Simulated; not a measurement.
Level of theory: DFT PBE, scalar-relativistic, plane waves, PAW. Settings: cutoff 420 eV, Γ-centred meshes spaced at most about 0.3 Å⁻¹, and about 0.25 Å⁻¹ or finer for metals (2π included), Gaussian smearing. No spin polarisation.

Temperature and zero-point effects are left out.

Two relaxed structures of Rb2Ge:

A. Space group P2_1/m (No. 11), monoclinic, a = 7.470 Å, b = 4.255 Å, c = 10.087 Å, β = 102.5°. Rb on its first site is surrounded by 3 Ge at 3.67–3.78 Å, 2 Rb at 4.26 Å and 4 Rb at 4.55–4.61 Å; Rb on its second site is surrounded by 2 Ge at 3.57 Å, 1 Ge at 3.82 Å, 1 Ge at 4.16 Å, 4 Rb at 4.26–4.27 Å and 4 Rb at 4.55–4.61 Å; Ge is surrounded by 2 Ge at 2.58 Å and 6 Rb at 3.57–3.82 Å.

B. Space group P-3m1 (No. 164), trigonal, a = 4.368 Å, c = 19.721 Å. Around Rb on its first site lie 6 Rb at 4.37 Å and 6 Rb at 5.09–5.21 Å; Rb on its second site has 4 Ge at 3.55–3.64 Å, 6 Rb at 4.37 Å and 3 Rb at 5.21 Å; Ge is surrounded by 3 Ge at 2.69 Å and 4 Rb at 3.55–3.64 Å.

Question: Which form is favoured at zero pressure, and by what margin per atom?

Answer: A is lower, by 89 meV/atom. A has space group P2_1/m (No. 11), 52.2 Å³/atom and no gap on its mesh; B has space group P-3m1 (No. 164), 54.3 Å³/atom and no gap. Counting Ge atoms around Rb (those within 1.25 times the shortest such distance or 1.15 times the sum of covalent radii; the shortest distance is added where it is long for a bond; a slash parts the counts of unlike sites), A has Rb 3/4 and B has Rb 1 from 7.2 Å/4. A holds Ge–Ge chains (shortest 2.58 Å); in B the shortest Ge–Ge distance is 2.69 Å, near bonding range too. The denser one is the lower, and pressure would at first widen the difference. Origin: A, invented, then shaken at random and relaxed again; B, invented.

Cells relaxed within their symmetry can be saddle points.
